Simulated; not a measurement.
Could BiW exist in this structure?

Plane-wave DFT with scalar-relativistic PAW potentials. The crystal relaxes under PBE to Fm-3m with a = 5.719 Å, 23.38 Å³/atom. No spin polarisation. The structure is a made-up candidate, not known to be the stable one.

```cif
data_structure
_symmetry_space_group_name_H-M 'Fm-3m'
_symmetry_Int_Tables_number 225
_cell_length_a 5.7188
_cell_length_b 5.7188
_cell_length_c 5.7188
_cell_angle_alpha 90.000
_cell_angle_beta 90.000
_cell_angle_gamma 90.000
_cell_volume 187.03
loop_
_atom_site_label
_atom_site_type_symbol
_atom_site_symmetry_multiplicity
_atom_site_Wyckoff_symbol
_atom_site_fract_x
_atom_site_fract_y
_atom_site_fract_z
_atom_site_occupancy
Bi1 Bi 4 b 0.50000 0.00000 0.00000 1
W1 W 4 a 0.00000 0.00000 0.00000 1
```

**Question.** Test it against the elements, against displacements at the zone centre and against strain.

**Answer.**
- Energy over the elements: 1.867 eV/atom (PBE, standard states in the same functional, gases uncorrected)
- Optical modes at Γ: all 3 real, at 126 cm⁻¹ (PBE, no gap at this level, so no LO-TO term)
- Least eigenvalue of the elastic tensor: -51 GPa (PBE, smearing 0.15 eV on a cell relaxed with it; where the run has no gap this value hangs on mesh and smearing)

It fails: it lies above its elements; a homogeneous strain lowers the energy. As a saddle point it would distort to lower symmetry at 0 K, though thermal motion sometimes holds such a structure on average at high temperature.

Spin-orbit coupling is left out, which matters for the bands of heavy elements.

Timing: 5 timed runs behind this took 3.5 to 98 s of wall time each (median 23 s), on one thread (processor not recorded). Of these: PBE cell relaxation (2 atoms), 15 s; PBE phonon run, 50 s; PBE elastic-constant run (2 atoms), 98 s. The times give a sense of scale, and aren't a controlled comparison. The program was a development build.
